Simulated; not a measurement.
# HfSi2 (AlB2 type): a single-point run

Aim: a sound single-point run of HfSi2 (AlB2 type). The structure is shown as the input types it.

Computed with an electronic-structure code (DFT PBE, scalar-relativistic, plane waves, PAW, unless a step's input says otherwise).

### 1 Starting point

Symmetry: P6/mmm, No. 191, hexagonal system. The conventional cell has a = 4.061 Å, b = 4.061 Å, c = 3.452 Å, α = 90.00°, β = 90.00°, γ = 120.00°. Hf (site symmetry 6/mmm) is surrounded by 12 Si at 2.91 Å. Si (site symmetry -6m2) has 3 Si at 2.34 Å and 6 Hf at 2.91 Å as nearest neighbours.

As a file:

```xyz
3
Lattice="4.0614 0.0000 0.0000 -2.0307 3.5173 0.0000 0.0000 0.0000 3.4520" Properties=species:S:1:pos:R:3 pbc="T T T"
Hf    0.0000    0.0000    0.0000
Si    0.0000    2.3448    1.7260
Si    2.0307    1.1724    1.7260
```

### 2 Running it

The input, input.yaml:

```yaml
crystal:
  lattice:
    - [4.06138394881, 0.0, 0.0]
    - [-2.030691974405, 3.517261674192, 0.0]
    - [0.0, 0.0, 3.4519646055]
  atoms:
    - { symbol: Hf, position: [0.0, 0.0, 0.0] }
    - { symbol: Si, position: [0.3333333333333, 0.6666666666667, 0.5] }
    - { symbol: Si, position: [0.6666666666667, 0.3333333333333, 0.5] }
basis:
  ecutwfc: 420
  ecutrho_ratio: 4
kpoints:
  mp_grid: { grid: [1, 1, 1] }
hamiltonian:
  xc: pbe
scf:
  occupations: { method: gaussian, width: 0.05 }
  max_iter: 100
output:
  forces: true
  stress: true
```

The run is started by

```bash
dft run input.yaml --threads 2 --pin off --max-ram 2662MiB --backend cpu --events-out ev --progress --plain --runs-dir out
```

What happens when this is run?

This run ends as converged. It gives a pressure of 27 GPa, which is large; a structure far from rest gives such values too, whatever the setting.

In the input, kpoints.mp_grid.grid is [1, 1, 1]. The zone is sampled at a single point, which suits only large cells or molecules.

Run again and compare: set kpoints.mp_grid.grid to [10, 10, 8].

Run times: of two timed runs behind this (inputs of 3 atoms), the shorter took 0.41 s of wall time and the longer 17 s, on 2 threads of Arm Neoverse V1. Among them: PBE single point, 17 s. The hosts were shared, so the times are rough. The program was a development build.
